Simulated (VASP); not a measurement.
# AgCl: single point with LDA

**Experimental background.**

From a printed reference work, data compilation, for a bulk crystal of AgCl: band gap 3.249 eV (indirect).

The system is AgCl.

```
Ag Cl
1.0
     0.00000    2.67731    2.67731
     2.67731    0.00000    2.67731
     2.67731    2.67731    0.00000
Ag Cl
1 1
Direct
  0.50000 0.50000 0.50000
  0.00000 0.00000 0.00000
```

```
Program             : VASP 6.6.1
Task                : single point
Functional          : LDA
Potentials or basis : VASP PAW LDA potentials, release 64 (Ag, Cl)
Cutoff              : 500 eV
k mesh              : 10 × 10 × 10
Occupations         : gaussian, width 0.02 eV
Spin                : no spin polarisation
```

The pressure is 0.0 GPa and the band gap on the k mesh is 0.65 eV (least direct gap 3.30 eV).

Levels at points of the mesh, in eV from the valence-band top:
| k point | band 5 | band 6 | band 7 | band 8 | band 9 | band 10 | band 11 | band 12 | band 13 | band 14 |
| --- | --- | --- | --- | --- | --- | --- | --- | --- | --- | --- |
| (0.00, 0.00, 0.00) | -2.96 | -2.96 | -2.76 | -2.76 | -2.76 | 0.65 | 10.71 | 10.71 | 10.71 | 11.86 |
| (0.50, 0.00, 0.00) | -2.51 | -2.51 | -2.13 | 0.00 | 0.00 | 3.67 | 6.95 | 7.24 | 7.24 | 13.62 |
| (0.50, 0.50, 0.00) | -3.45 | -2.71 | -2.36 | -2.36 | -2.19 | 1.94 | 7.71 | 8.75 | 11.79 | 11.79 |

It took 28 s on 1 thread of Intel Xeon 8259CL, on a shared host, peak memory 0.13 GiB.

A measured gap of AgCl is 3.249 eV (indirect; a printed reference work, data compilation); the calculated 0.65 eV misses it by -2.59 eV. So large a miss can be the level of theory's own, or it may mean another phase, state or a wrong row. Spin-orbit coupling on Ag is left out. The value is that of LDA on a finite k mesh, which can miss the band edges, without temperature or zero-point motion. Semilocal functionals fall short of measured gaps as a rule.

Caveat: semilocal functionals underestimate gaps, and a narrow one can read as zero.
